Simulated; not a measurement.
**Charge transition levels of an added B started as a split pair with a B atom in zincblende BN**

Supercell of 65 atoms (a = 7.212 Å, b = 7.212 Å, c = 7.212 Å, α = 90.00°, β = 90.00°, γ = 90.00°), the single k point (¼, ¼, ¼) without its symmetry partners, the program with PAW and plane waves, without spin–orbit coupling. Each charge state was relaxed with PBEsol; other functionals are single points on PBEsol atoms; where several starts ran, each row takes the lowest. The valence top and gap of the host come from its small cell on a dense mesh, with the band extrema sought between the mesh points, lined up by the mean potential. Energies hold the monopole and alignment terms (assumed dielectric constant 7.1) and put the Fermi level at the host's valence top.

PBEsol (host gap 4.30 eV):

| charge | energy less that of q = +3 (eV) | moment (μB) | nearest atoms to the placed atom or the middle of the vacant sites (Å) |
| --- | --- | --- | --- |
| +3 | 0.000 | 0 (no spin) | N 1.38, N 1.55, N 1.55, B 1.63 |
| +2 | 0.496 | 1.0 | N 1.41, B 1.51, N 1.57, N 1.57 |
| +1 | 1.925 | 0 (no spin) | B 1.41, N 1.42, N 1.61, N 1.61 |
| 0 | 3.774 | 1.0 | N 1.53, N 1.53, B 1.54, N 1.56 |
| −1 | 8.097 | 0 (no spin) | N 1.41, B 1.45, N 1.45, B 2.20 |

(1) Where do the PBEsol transition levels lie? A level (q/q′) is [E(q′) − E(q)]/(q − q′).

HSE06 (host gap 5.80 eV):

| charge | energy less that of q = +3 (eV) | moment (μB) | nearest atoms to the placed atom or the middle of the vacant sites (Å) |
| --- | --- | --- | --- |
| +3 | 0.000 | 0 (no spin) | N 1.38, N 1.55, N 1.55, B 1.63 |
| +2 | 1.287 | 1.0 | N 1.41, B 1.51, N 1.57, N 1.57 |
| +1 | 3.571 | 0 (no spin) | B 1.41, N 1.42, N 1.61, N 1.61 |
| 0 | 5.978 | 1.0 | N 1.53, N 1.53, B 1.54, N 1.56 |
| −1 | 11.208 | 0 (no spin) | N 1.41, B 1.45, N 1.45, B 2.20 |

(2) Where do the HSE06 transition levels lie? A level (q/q′) is [E(q′) − E(q)]/(q − q′).

r²SCAN (host gap 5.01 eV):

```tsv
charge	energy less that of q = +3 (eV)	moment (μB)	nearest atoms to the placed atom or the middle of the vacant sites (Å)
+3	0.000	0 (no spin)	N 1.38, N 1.55, N 1.55, B 1.63
+2	0.678	1.0	N 1.41, B 1.51, N 1.57, N 1.57
+1	2.506	0 (no spin)	B 1.41, N 1.42, N 1.61, N 1.61
0	4.146	1.0	N 1.53, N 1.53, B 1.54, N 1.56
```

(3) Where do the r²SCAN transition levels lie? A level (q/q′) is [E(q′) − E(q)]/(q − q′).

(4) By HSE06 the formation energies against the elements at the valence top are 5.27 eV (q = +3), 6.56 eV (q = +2), 8.84 eV (q = +1), 11.25 eV (q = 0), 16.48 eV (q = −1). Which of these states is stable with the Fermi level 2.90 eV above the valence top?

A level within a few tenths of an eV of an edge may be shallow, or near the edge only because that functional's gap is too small. A cell of this size at one k point can't place a shallow carrier.

Each state relaxed from few starts and may have missed a lower structure; the structure can change with the charge, also beyond the atoms listed.

The alignment term reaches 0.33 eV here, and the levels are uncertain by a good part of that.

A level outside the gap means that one of its two charge states isn't stable for a Fermi level in the gap, in this cell.

Answers

(1) Among the charges computed, from the valence top: (+3/+2) at 0.50 eV; (+2/+1) at 1.43 eV; (+1/0) at 1.85 eV; (0/−1) at 4.32 eV, above the gap.

(2) Among the charges computed, from the valence top: (+3/+2) at 1.29 eV; (+2/+1) at 2.28 eV; (+1/0) at 2.41 eV; (0/−1) at 5.23 eV.

(3) Among the charges computed, from the valence top: (+3/+2) at 0.68 eV; (+2/0) at 1.73 eV. The state +1 is never the lowest among those computed.

(4) E(q) + q·E_F gives 13.97 eV (q = +3), 12.36 eV (q = +2), 11.74 eV (q = +1), 11.25 eV (q = 0), 13.58 eV (q = −1), so q = 0.

The added boron is a deep multiple donor: in all three functionals its donor levels lie in the lower half of the gap, so it would compensate acceptors rather than supply free electrons. The limit of +3 fits boron's three valence electrons, which the extra atom brings to a lattice whose bonds are already filled. From +3 to +1 the nearest B–B distance shrinks from 1.63 to 1.41 Å, which suggests that the first two electrons returned enter a B–B bonding orbital. It lengthens again in the neutral state, so the third probably occupies a less bonding one; the −1 state, with its shorter contact, doesn't continue that lengthening.

This rearrangement can offset the repulsion between added electrons, which may be why +1 has only a narrow window in HSE06 and none in r²SCAN, though the relaxation energies were not separated out here. With the functionals disagreeing and the levels uncertain by a few tenths of an eV, whether the centre is truly negative-U remains open. The neutral state's formation energy of 11.25 eV makes an appreciable equilibrium population implausible at mid-gap Fermi levels, so such defects would more likely come from irradiation or implantation.

Wall-clock times, where recorded: PBEsol single point (2 runs, 2 to 12 atoms), 0.5 to 3.6 s each on 7 to 8 threads, plus one NVIDIA GB300 GPU for one of the runs; r2SCAN single point (6 runs, 2 to 65 atoms), 0.9 to 43 s each on 7 to 8 threads, plus one NVIDIA GB300 GPU for 4 of the runs; HSE06 single point (7 runs, 2 to 65 atoms), 13 s to 12 min each on 7 to 8 threads, plus one NVIDIA GB300 GPU for 5 of the runs; PBEsol relaxation (5 runs, 65 atoms), 16 to 84 s each on 7 to 8 threads, plus one NVIDIA GB300 GPU for 3 of the runs. They ran on 7 to 8 threads of Arm Neoverse V2 (where recorded), plus one NVIDIA GB300 GPU for 13 of the runs. Launch command of the longest: `dft run in.yaml --threads 8 --pin off --max-ram 118750MiB --runs-dir r --events-out ev --progress --plain --backend cuda --devices 0,`. The times give a sense of scale, and aren't a controlled comparison. Some machines were shared, and the program was a development build.
